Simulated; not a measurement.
## Two states of NaFeF₂

```yaml
crystal:
  lattice:
    - [3.02077, 0.00000, 0.00000]
    - [-1.48610, 2.73866, 0.00000]
    - [0.00000, 0.00000, 13.80549]
  atoms:
    - { symbol: Na, position: [0.98003, 0.06100, 0.06367] }
    - { symbol: Fe, position: [0.28749, 0.59334, 0.26861] }
    - { symbol: F, position: [0.92752, 0.89644, 0.33451] }
    - { symbol: F, position: [0.60065, 0.26582, 0.19649] }
```

The numbers come from plane-wave PAW DFT: PBE, 420 eV, 7×7×1 Γ-centred k points, fermi-dirac occupations (width 0.1 eV). Nothing was relaxed.

State A: no moments (no spin polarisation). State B: Fe2 up (collinear spin).

Q: Compare the two self-consistent states.

A: State B is lower by 277.4 meV an atom at zero smearing; in free energy at this smearing B lies -278.5 meV an atom from A.

```json
{"state": "A", "free energy (meV/atom)": "278.5", "largest moment in a small sphere (μB)": "0.00", "net moment (μB/cell)": "0.00", "gap on mesh (eV)": "metal", "pressure (GPa)": "2.6", "largest force (eV/Å)": "0.85"}
{"state": "B", "free energy (meV/atom)": "0.0", "largest moment in a small sphere (μB)": "3.10", "net moment (μB/cell)": "3.75", "gap on mesh (eV)": "metal", "pressure (GPa)": "8.1", "largest force (eV/Å)": "2.01"}
```

Origin: a slab in vacuum, so it need not be a known compound. Caveats: the exchange-correlation potential is rough where the density is thin; semilocal functionals often miss the gap of such magnets; the k mesh is coarse if the cell is a metal; atoms or cell far from equilibrium; stress is the mean over slab and vacuum; odd electron count without spin polarisation, so a magnetic state may lie lower.

Timing: of two timed runs behind this (inputs of 4 atoms), the shorter took 45 s of wall time and the longer 59 s, on one thread of Arm Neoverse V1. Launch command: `dft run input.yaml --threads 1 --pin off --max-ram 2560MiB --backend cpu --events-out ev --progress --plain --runs-dir out`. The hosts were shared, and the program was a development build.
